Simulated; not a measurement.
Computed with DFT PBE, scalar-relativistic, plane waves, PAW. All cells share a 420 eV cutoff and Γ-centred k meshes spaced about 0.3 Å⁻¹ or finer (0.25 for metals, 2π included). No spin polarisation.

All energies are static (0 K, no zero-point motion).

Compare these two cells of SiB, each relaxed at this level.

1.

```cif
data_structure
_symmetry_space_group_name_H-M 'P-6m2'
_symmetry_Int_Tables_number 187
_cell_length_a 3.1998
_cell_length_b 3.1998
_cell_length_c 5.8537
_cell_angle_alpha 90.000
_cell_angle_beta 90.000
_cell_angle_gamma 120.000
_cell_volume 51.90
loop_
_atom_site_label
_atom_site_type_symbol
_atom_site_symmetry_multiplicity
_atom_site_Wyckoff_symbol
_atom_site_fract_x
_atom_site_fract_y
_atom_site_fract_z
_atom_site_occupancy
Si1 Si 2 i 0.66667 0.33333 0.70281 1
B1 B 2 h 0.33333 0.66667 0.86008 1
```

2.

```cif
data_structure
_symmetry_space_group_name_H-M 'I4/mmm'
_symmetry_Int_Tables_number 139
_cell_length_a 3.0933
_cell_length_b 3.0933
_cell_length_c 8.4308
_cell_angle_alpha 90.000
_cell_angle_beta 90.000
_cell_angle_gamma 90.000
_cell_volume 80.67
loop_
_atom_site_label
_atom_site_type_symbol
_atom_site_symmetry_multiplicity
_atom_site_Wyckoff_symbol
_atom_site_fract_x
_atom_site_fract_y
_atom_site_fract_z
_atom_site_occupancy
Si1 Si 4 e 0.00000 0.00000 0.15273 1
B1 B 4 e 0.00000 0.00000 0.39895 1
```

Task: Which would you expect to be lower, and how large is the difference?

Result: Cell 1 is lower, by 93 meV/atom. Cell 1 has Si and B ordered on lonsdaleite sites, space group P-6m2 (No. 187), 13.0 Å³/atom and no gap on its mesh; cell 2 has space group I4/mmm (No. 139), 10.1 Å³/atom and no gap. Counting B atoms around Si (those within 1.25 times the shortest such distance or 1.15 times the sum of covalent radii), cell 1 has Si 3 and cell 2 has Si 5. Cell 1 holds Si–Si pairs (shortest 2.37 Å) and B–B pairs (shortest 1.64 Å); cell 2 holds B–B pairs (shortest 1.70 Å). The lower one is the more open, so pressure narrows the difference. Even the lower one lies +0.37 eV/atom against the reference forms of the elements (uncorrected), so neither is stable at this level. Both come from trial cells of a structure search, whose lowest cell (P2_1, 11.8 Å³/atom) lies 122 meV/atom below the lower of the two.

With atoms moved at random, cell 1 came back. Cell 2 had no clear such test and can be a saddle point. Some types were kept out of the candidates beforehand, so the set may lack a known form.

Run times: 3 of the runs behind this (PBE cell relaxation; inputs of 4 to 8 atoms) needed 21 s to 2.3 min of wall time each, on one thread of Intel Xeon Platinum 8375C (Ice Lake). Launch command: `dft run input.yaml --threads 1 --pin off --max-ram 2560MiB --backend cpu --events-out ev --progress --plain --runs-dir out`. The hosts were shared, and the program was a development build.
